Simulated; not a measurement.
The calculation used DFT PBE, scalar-relativistic, plane waves, PAW. Settings: cutoff 420 eV, Γ-centred meshes spaced at most about 0.3 Å⁻¹, and about 0.25 Å⁻¹ or finer for metals (2π included), Gaussian smearing. No spin polarisation.

Each guess is relaxed in cell and atoms at zero pressure, on a coarse mesh first where it starts far from rest and then on a converged one. The steps can't lower the symmetry of the start, but it can rise. Energies are static (0 K, no zero-point motion).

Two unrelaxed guesses for Hf₃SnS₈:

A.

```yaml
crystal:
  lattice:
    - [7.33766, 0.00000, 0.00000]
    - [-3.66883, 6.35460, 0.00000]
    - [0.00000, 0.00000, 5.91611]
  atoms:
    - { symbol: Hf, position: [0.00000, 0.50000, 0.00000] }
    - { symbol: Hf, position: [0.50000, 0.00000, 0.00000] }
    - { symbol: Hf, position: [0.50000, 0.50000, 0.00000] }
    - { symbol: Sn, position: [0.00000, 0.00000, 0.00000] }
    - { symbol: S, position: [0.16667, 0.33333, 0.25000] }
    - { symbol: S, position: [0.16667, 0.83333, 0.25000] }
    - { symbol: S, position: [0.66667, 0.33333, 0.25000] }
    - { symbol: S, position: [0.66667, 0.83333, 0.25000] }
    - { symbol: S, position: [0.33333, 0.16667, 0.75000] }
    - { symbol: S, position: [0.33333, 0.66667, 0.75000] }
    - { symbol: S, position: [0.83333, 0.16667, 0.75000] }
    - { symbol: S, position: [0.83333, 0.66667, 0.75000] }
```

B.

```yaml
crystal:
  lattice:
    - [3.62021, 0.00000, 0.00000]
    - [-1.81010, 3.13519, 0.00000]
    - [0.00000, 0.00000, 24.30437]
  atoms:
    - { symbol: Hf, position: [0.33333, 0.66667, 0.31251] }
    - { symbol: Hf, position: [0.66667, 0.33333, 0.06251] }
    - { symbol: Hf, position: [0.66667, 0.33333, 0.56251] }
    - { symbol: Sn, position: [0.33333, 0.66667, 0.81251] }
    - { symbol: S, position: [0.66667, 0.33333, 0.37170] }
    - { symbol: S, position: [0.66667, 0.33333, 0.87170] }
    - { symbol: S, position: [0.33333, 0.66667, 0.12170] }
    - { symbol: S, position: [0.33333, 0.66667, 0.62170] }
    - { symbol: S, position: [0.00000, 0.00000, 0.00329] }
    - { symbol: S, position: [0.00000, 0.00000, 0.50329] }
    - { symbol: S, position: [0.00000, 0.00000, 0.25329] }
    - { symbol: S, position: [0.00000, 0.00000, 0.75329] }
```

Question: Where do they end, and which end is lower?

Answer: B ends lower, by 44 meV/atom. A: P-3m1 at 23.0 Å³/atom → P-3m1 at 26.9 Å³/atom; B: P3m1 at 23.0 Å³/atom → P3m1 at 26.9 Å³/atom. Counting S atoms around Hf and Sn (those within 1.25 times the shortest such distance or 1.15 times the sum of covalent radii), the end of A and the end of B both have Hf 6, Sn 6. End of A. Conventional cell: a = 7.349 Å, c = 6.895 Å. Hf is surrounded by 6 S at 2.56–2.57 Å; Sn has 6 S at 2.60 Å; S on a site of symmetry m is surrounded by 2 Hf at 2.57 Å and 1 Sn at 2.60 Å; 1 more site not described. End of B. Conventional cell: a = 3.664 Å, c = 27.754 Å. Hf on its first site is surrounded by 6 S at 2.56 Å; Sn has 6 S at 2.59 Å; S on its first site has 3 Hf at 2.56 Å; 9 more sites not described.

Ends held by symmetry can be saddle points. Neither end is the lowest form computed: that has Hf and Sn ordered on cadmium iodide sites, space group P-3m1 (No. 164) and lies 0 meV/atom below the better end. Weakly bound directions are ill-defined at this level, which has no dispersion term (P3m1, P-3m1), and this can change margins and order among such cells. Spin–orbit coupling, which can matter for Hf, is left out. Some candidate types were left out of the draw beforehand, so a known form may be missing.
